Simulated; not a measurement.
# How far is this As2S3 from the hull?

Computed with an electronic-structure code, DFT PBE, scalar-relativistic, plane waves, PAW. All cells share a 420 eV cutoff and Γ-centred k meshes spaced at most about 0.3 Å⁻¹ (about 0.25 or finer for metals, 2π included). No spin polarisation.

Energies over the elements count from the elements' standard structures at the same level, with no fitted energy shifts.

All energies are static (0 K, no zero-point motion). No dispersion correction is applied, so the spacing and binding between layers, chains or molecules are poorly described (C2/m, P2_1/c), and this can change margins and order among such cells. The reference forms of As and S are held partly by dispersion forces, which this level lacks.

The competitors are the elements and 5 reference phases of this chemical system (from databases or known types: As2S3, As4S3, As4S5, As8S9, AsS), relaxed at the same level; other known phases may be missing.

The candidate was reached from: Mg2C3 type (C2/m).

```
As S
1.0
     2.67084   -2.60330    0.00000
     2.67084    2.60330    0.00000
    -1.99708    0.00000    8.18857
As S
2 3
Direct
  0.41282 0.41282 0.22531
  0.58718 0.58718 0.77469
  0.81334 0.81334 0.16646
  0.18666 0.18666 0.83354
  0.50000 0.50000 0.50000
```

Task: Is it stable, and against what?

Result: Not the lowest form: another structure of the same formula lies lower. Its formation energy is 0.112 eV/atom. The lowest competing phase at this composition is this:

```csv
phase,space group,source,share of atoms,ΔE_f (eV/atom)
As2S3,P2_1/c (No. 14),COD,1.0000,-0.142
```

The candidate lies 0.25 eV/atom above this phase. The candidate matches no cell in the subsets of the Crystallography Open Database and the Materials Project at hand. The margin is far too high for a likely synthesis.
